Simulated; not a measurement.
Band gaps on a Γ-centred 6×6×6 mesh, computed with r²SCAN (all-electron LAPW, point nucleus), no spin polarisation, no spin–orbit coupling.

Task: Rank by gap, smallest first.
A. TlCl (CsCl, a = 3.900 Å)
B. GaP (zinc blende, a = 5.510 Å)
C. CuI (zinc blende, a = 6.090 Å)
D. CeO2 (fluorite, a = 5.460 Å)
E. CsCl (CsCl, a = 4.200 Å)
F. CuCl (zinc blende, a = 5.420 Å)

Result: F (0.89 eV), C (1.57 eV), B (1.94 eV), D (2.31 eV), A (2.63 eV), E (5.80 eV).

A gap read on the mesh is an upper bound of this method's gap, since the mesh can miss a band edge. Spin–orbit coupling is left out; with heavy elements it can shift the gap and split levels by tenths of an eV. Semilocal functionals give gaps that mostly lie well below measured ones.
